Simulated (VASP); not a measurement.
# CdO in VASP: a PBEsol single point

Aim: gap, levels, forces and stress of CdO built on the wurtzite prototype, strained and with displaced atoms at fixed geometry. Runs: PBEsol. This is a trial cell built on a prototype, not taken from a measured structure, and it needn't be the compound's ground state.

The runs shown are made with VASP 6.6.1. PAW datasets, plane waves. Computed, not measured; no magnetism was allowed, and the structure may never have been made.

Space group P1 (No. 1), triclinic; conventional cell a = 3.528 Å, b = 3.606 Å, c = 5.805 Å, α = 90.1°, β = 91.6°, γ = 117.4°, 16.39 Å³ an atom. Near Cd stand 4 O at 2.10–2.32 Å; near Cd stand 4 O at 2.14–2.32 Å; near O stand 4 Cd at 2.14–2.25 Å; near O stand 4 Cd at 2.10–2.32 Å.

Structure file:

```xyz
4
Lattice="3.5271 0.0589 -0.0500 -1.7125 3.1739 -0.0008 -0.0772 -0.0460 5.8041" Properties=species:S:1:pos:R:3 pbc="T T T"
Cd   -0.0774    2.0306    5.7716
Cd    1.7530    1.0277    2.8072
O    -0.0148    2.0805    2.2191
O     1.7027    1.0801    5.1297
```

```
 level  gap (eV)  pressure (GPa)  largest force (eV/Å)
PBEsol     0.08*            0.57                 1.096
```

A star marks a gap among the mesh's points alone.

What this shows: Forces up to 1.10 eV/Å (PBEsol) show atoms off their equilibrium places at that level.

**Question.** Which input and command would start the first run of this session?

A: The one that was run. It is one of several that fit.

Contents of INCAR:

```
ENCUT = 520.000000
SIGMA = 0.020000
EDIFF = 1.00e-07
GGA = PS
PREC = Accurate
IBRION = -1
ISIF = 2
ISMEAR = -1
NBANDS = 26
NELM = 120
NSW = 0
LASPH = .TRUE.
LCHARG = .TRUE.
LELF = .TRUE.
LWAVE = .FALSE.
LREAL = .FALSE.
```

Contents of KPOINTS:

```
KPOINTS created by Atomic Simulation Environment
0
Gamma
6 6 4
0 0 0
```

Contents of POSCAR:

```
Cd O
 1.0000000000000000
     3.5270999999999999    0.0589000000000000   -0.0500000000000000
    -1.7124999999999999    3.1739000000000002   -0.0008000000000000
    -0.0772000000000000   -0.0460000000000000    5.8041000000000000
 Cd  O
   2   2
Cartesian
 -0.0773904700000000  2.0306213899999999  5.7715947999999999
  1.7529668599999999  1.0277075000000000  2.8071516600000002
 -0.0148118600000002  2.0804861600000000  2.2191002399999999
  1.7027475499999998  1.0800710500000001  5.1296697199999999
```

Potentials: the recommended PBE PAW datasets, 36 valence electrons in the neutral cell.

The run is started by

```sh
mpirun -np 1 vasp_std
```

Time and hardware: the PBEsol single point behind this (4 atoms in its input) took 2 min of wall time on one MPI rank of Intel Xeon Platinum 8488C. The host was shared with other jobs, which can slow a run.
